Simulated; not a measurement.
**Structures of CsRe$_{2}$: which is lowest?**

Plane-wave DFT with scalar-relativistic PAW potentials, cutoff 420 eV, Γ-centred meshes chosen by cell and gap, Gaussian smearing with energies taken to zero width. Every cell was relaxed (cell and atoms) in a run of its own, within the symmetry of its start. Functional: PBE.

Relaxed structures (starts from databases or built by putting these elements on another compound's sites):
A. I4_1/amd, 6 atoms in the computed cell, a = 5.128 Å, c = 12.282 Å; sites (symmetry × multiplicity) Cs -4m2 × 4, Re 2mm. × 8; start: built
B. P-3m1, 3 atoms in the computed cell, a = 4.100 Å, c = 6.499 Å; sites (symmetry × multiplicity) Cs -3m. × 1, Re 3m. × 2; start: built

Rank them by energy. Could pressure change the order?

| structure | group | E − E(lowest) (meV/atom) | V (Å³/atom) | gap on mesh (eV) |
| --- | --- | --- | --- | --- |
| B | P-3m1 | 0.0 | 31.53 | 0.00 |
| A | I4_1/amd | 472 | 26.92 | 0.00 |

B is lowest, 472 meV/atom under A. A is denser by 4.62 Å³/atom, so pressure favours it: ΔE/ΔV, with ΔE in eV and 1 eV/Å³ = 160.2 GPa, gives about 16 GPa for equal enthalpy if both cells were rigid; at such pressures compression changes ΔV much, so this is a scale only. Other structures may lie lower than all of these, and vibrations aren't counted.

Spin-orbit coupling is left out, which matters for the bands of heavy elements.

Of two timed runs behind this (PBE cell relaxation; inputs of 3 to 6 atoms), the shorter took 53 s of wall time and the longer 77 s, on one thread of Intel Xeon Platinum 8488C (Sapphire Rapids). Launch command: `dft run input.yaml --threads 1 --pin off --max-ram 2560MiB --backend cpu --events-out ev --progress --plain --runs-dir out`. The hosts were shared with other jobs. The program was a development build.
